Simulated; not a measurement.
## AsO2: pressure against volume per atom

Equation of state of a cubic crystal from periodic Kohn-Sham density functional theory without spin; pressure of the converged LAPW basis. The results are calculated, by a development build.

Cell of the first row (space group Fm-3m, No. 225):
```
CELL_PARAMETERS angstrom
0.00000 2.43810 2.43810
2.43810 0.00000 2.43810
2.43810 2.43810 0.00000
ATOMIC_POSITIONS crystal
As 0.00000 0.00000 0.00000
O 0.25000 0.25000 0.25000
O 0.75000 0.75000 0.75000
```

Settings of every row: formula AsO2; structure type fluorite; functional r2SCAN; spin treatment none; k mesh 12x12x12; occupation method fermi-dirac; occupation width 0.1 eV; datasets all-electron LAPW; dirac inner shells no; nucleus point.

Limits: a cubic model structure, not a phase known at ambient conditions.

| row | volume per atom (Å³) | pressure (GPa) | energy above lowest point (meV/atom) |
| --- | --- | --- | --- |
| 1 | 9.662 | 9.48 | 11.72 |
| 2 | 9.977 | ? | ? |
| 3 | 10.292 | -3.17 | 0.68 |
| 4 | 10.607 | -8.084 | 11.88 |
| 5 | 10.922 | -12.238 | 31.98 |

Question: what pressure should row 2 give?

Worked fit of pressure. Take u = (V_r/V)^(2/3) − 1 with V_r = 10.45 Å³ an atom, which is twice the finite (Eulerian) strain; such expansions in the strain, on which the Birch-Murnaghan equation of state is built, carry the rest volume and the bulk modulus. The shown rows have u = 0.05366, 0.01021, -0.00989, -0.02902. Least squares give pressure = −5.7402 + 244.811 × u + 723.4 × u² GPa; a straight line predicts inner rows, each left out in turn, worse (root mean square 0.75 against 0.014 GPa). The rows lie off it by 0.001, -0.005, 0.007, -0.003 (root mean square 0.0046 GPa). The pressure vanishes at u = 0.0220, or V = 10.11 Å³ an atom, and there the bulk modulus at fixed shape and fractions is B = −V dP/dV = (2/3)(1 + u) dP/du = 189 GPa. The withheld row has u = 0.03136, so the fit gives −5.7402 + 244.811 × (0.03136) + 723.4 × (0.03136)² = 2.649 GPa.

The calculation gave 2.634 GPa. The fit lies 0.015 GPa (0.069 % of the column's range) above it; its largest miss of a shown row is 0.007 GPa.

The other values of row 2: energy above lowest point 0 meV/atom.
